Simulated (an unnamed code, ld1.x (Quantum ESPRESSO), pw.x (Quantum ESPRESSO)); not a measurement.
**Equation-of-state test of one ultrasoft potential (platinum)**

ld1.x (Quantum ESPRESSO) 7.5 input, shortened:

```
&input
   title='Pt', zed=78., rel=1, dft='PBE', iswitch=3,
   config='[Xe] 4f14 5d9 6s1 6p0'
 /
 &inputp
   pseudotype=3, tm=.true., lloc=-1, rcloc=2.50,
   nlcc=.false.,
   which_augfun='PSQ', rmatch_augfun=1.45
 /
6
6S  1  0   1.00   0.00  2.15  2.60  0.0
6S  1  0   0.00   4.30  2.15  2.60  0.0
6P  2  1   0.00   0.00  2.90  5.74  0.0
6P  2  1   0.00   2.75  2.90  5.74  0.0
5D  3  2   9.00   0.00  1.35  1.75  0.0
5D  3  2   0.00   0.10  1.35  1.75  0.0
 &test
   configts(1)='5d9 6s1 6p0'
 /
```

Crystal test: sc Pt in pw.x 7.5, no spin, 12³ k-points, Fermi–Dirac smearing 0.01 Ry, cutoffs 70/560 Ry. The lattice is a test structure that the element need not adopt, and mesh and smearing are coarse.

pw.x input:

```
&control
  calculation='scf', prefix='x', pseudo_dir='./', outdir='./tmp', tstress=.true., disk_io='low'
/
&system
  ibrav=0, nat=1, ntyp=1, ecutwfc=70, ecutrho=560, nbnd=12,
  occupations='smearing', smearing='fd', degauss=0.01
/
&electrons
  conv_thr=1e-09, mixing_beta=0.4, electron_maxstep=70
/
ATOMIC_SPECIES
Pt 1.0 Pt.UPF
CELL_PARAMETERS angstrom
  2.63007484 0.00000000 0.00000000
  0.00000000 2.63007484 0.00000000
  0.00000000 0.00000000 2.63007484
ATOMIC_POSITIONS crystal
Pt 0.0000 0.0000 0.0000
K_POINTS automatic
12 12 12 0 0 0
```

```bash
pw.x < Pt.scf.in > Pt.scf.out
```

**Question.** How does the run end?

**Answer.** Failed (cdiaghg: S matrix not positive definite). The largest radius (5.74 bohr) exceeds half the bond length (2.49 bohr), so the spheres overlap, which is one possible source of error among others. Note: ghost state, extra bound levels that the all-electron valence spectrum of the same l lacks: p at -206.6 eV. A true bound ghost makes a file unfit for plane-wave use. Atomic configuration tests: test run stopped at test 1 of 7 (negative rho). The log shows:

```
Message from routine setup:
     using ibrav=0 with symmetry is DISCOURAGED, use correct ibrav instead
     lattice parameter (alat)  =       4.9701  a.u.
     unit-cell volume          =     122.7724 (a.u.)^3
     number of electrons       =        10.00
     number of Kohn-Sham states=           12
     kinetic-energy cutoff     =      70.0000  Ry
     charge density cutoff     =     560.0000  Ry
     scf convergence threshold =      1.0E-09
     Exchange-correlation= PBE
     number of k points=    84  Fermi-Dirac smearing, width (Ry)=  0.0100
     Error in routine cdiaghg (21):
     S matrix not positive definite
```
